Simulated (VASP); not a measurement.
Input of a VASP 6.6.1 run:

Contents of INCAR:

```
  ALGO = Normal
  EDIFF = 1E-6
  ENCUT = 520
  GGA = PE
  ISIF = 2
  ISMEAR = -1
  LASPH = True
  LCHARG = False
  LREAL = False
  LWAVE = False
  NBANDS = 14
  NELM = 60
  PREC = Accurate
  SIGMA = 0.08
```

Contents of KPOINTS:

```
k-points
0
Gamma
  14 14 14
```

File POSCAR:

```
Rh
1.0
    2.5360633234      0.0000000000      0.0000000000
    0.0000000000      2.5360633234      0.0000000000
    0.0000000000      0.0000000000      2.5360633234
Rh
1
Direct
    0.0000000000      0.0000000000      0.0000000000
```

Potentials or basis: VASP PAW PBE potentials, release 64 (Rh_pv).

Command:

```console
$ cat potpaw_PBE.64/Rh_pv/POTCAR > POTCAR
$ mpirun -np 1 vasp_std > vasp.out
```

Q: Predict the pressure.

A: 0.0 GPa.

Q: Estimate the band gap on the k mesh.

A: None (metal or under the smearing width).

Run time: the PBE single point behind this took 9.9 s on one MPI rank of AMD EPYC 9R45 (Zen 5). The host was shared, so the time is rough.
